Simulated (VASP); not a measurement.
Wanted: the native input for a VASP 6.6.1 run.

```yaml
Task: single point
Functional: PBE
Potentials_or_basis: VASP PAW PBE potentials, release 64 (Ti_sv, Se)
Cutoff: 520 eV
k_mesh: 5 × 5 × 5
Occupations: gaussian, width 0.05 eV
Spin: collinear spin, random start
Starting_moments: "[0.57, 0.0] μB"
Hubbard_terms: Ti d U = 8 eV
Further_INCAR_settings: ALGO = Normal; EDIFF = 1e-06; NBANDS = 20
```

The structure of TiSe lies in POSCAR:

```
TiSe
1.0
    0.0000000000      3.1030036500      3.1030036500
    3.1030036500      0.0000000000      3.1030036500
    3.1030036500      3.1030036500      0.0000000000
Ti Se
1 1
Direct
    0.0000000000      0.0000000000      0.0000000000
    0.2500000000      0.2500000000      0.2500000000
```

The cell comes from a database or a generator and needn't be the stable form of this composition.

The input as run:

INCAR

```
SYSTEM = TiSe
ALGO = Normal ; EDIFF = 1E-6
ENCUT = 520 ; GGA = PE
ISIF = 2 ; ISMEAR = 0
ISPIN = 2 ; LASPH = .TRUE.
LCHARG = .FALSE. ; LDAU = .TRUE.
LDAUJ = 0 0 ; LDAUL = 2 -1
LDAUPRINT = 1 ; LDAUTYPE = 2
LDAUU = 8 0 ; LMAXMIX = 4
LORBIT = 11 ; LREAL = .FALSE.
LWAVE = .FALSE. ; MAGMOM = 0.57 0
NBANDS = 20 ; NELM = 80
PREC = Accurate ; SIGMA = 0.05
```

KPOINTS

```
k-points
0
G
  5 5 5
  0 0 0
```

Potentials or basis: VASP PAW PBE potentials, release 64 (Ti_sv, Se).

The run is started by

```console
$ cat potpaw_PBE.64/Ti_sv/POTCAR potpaw_PBE.64/Se/POTCAR > POTCAR
$ mpirun -np 1 vasp_std > vasp.out
```

It gave:

- Pressure: -4.3 GPa
- Band gap on the k mesh: none (metal or under the smearing width)
- Net moment: 2.00 μB per cell
- Site moments: Ti +1.60; Se -0.14 μB
- Valence electrons inside the program's atomic spheres: Ti 9.96; Se 3.89

Run time: 66 s on 1 thread of AMD EPYC 7R13 Processor (Zen 3), on a shared host, peak memory 0.21 GiB.
